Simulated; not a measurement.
An input (plane waves, PAW) for rocksalt-structured CsCl that has something wrong with it:

```yaml
crystal:
  lattice:
    - [0.0, 3.5029234953, 3.5029234953]
    - [3.5029234953, 0.0, 3.5029234953]
    - [3.5029234953, 3.5029234953, 0.0]
  atoms:
    - { symbol: cs, position: [0.5, 0.5, 0.5] }
    - { symbol: Cl, position: [0.0, 0.0, 0.0] }
basis:
  ecutwfc: 500
  ecutrho_ratio: 4
kpoints:
  mp_grid: { grid: [6, 6, 6] }
hamiltonian:
  xc: r2scan
scf:
  occupations: { method: gaussian, width: 0.05 }
  max_iter: 50
output:
  forces: true
  stress: true
```

Launched as:
```sh
dft run input.yaml --threads 2 --pin off --max-ram 2662MiB --backend cpu --events-out ev --progress --plain --runs-dir out
```

**Question.** What is wrong with it?

**Answer.** An unknown element. Against the sound input: crystal.atoms[0].symbol: "Cs" → "cs" (the cap on iterations is only a precaution).

What the program printed:

```
Error: YAML parse error: error: line 7 column 17: `cs` is not an element symbol (H … Og, case-exact)
```

The input was refused before any iteration. Cost: 0.02 s on 2 threads of Arm Neoverse V2, with other jobs on the host, peak memory 0.02 GiB. The run before the change (r²SCAN, 500 eV, 6×6×6 mesh) gave:

```tsv
run	P (GPa)	gap on the mesh (eV)	cell moment (μB)	largest force component (eV/Å)
sound	0.0	5.48	–	0.000
```

The start was a prototype's sites filled with these elements; the Crystallography Open Database holds the compound in this structure.

Of that run: Semilocal functionals underestimate band gaps, commonly by a third or more.
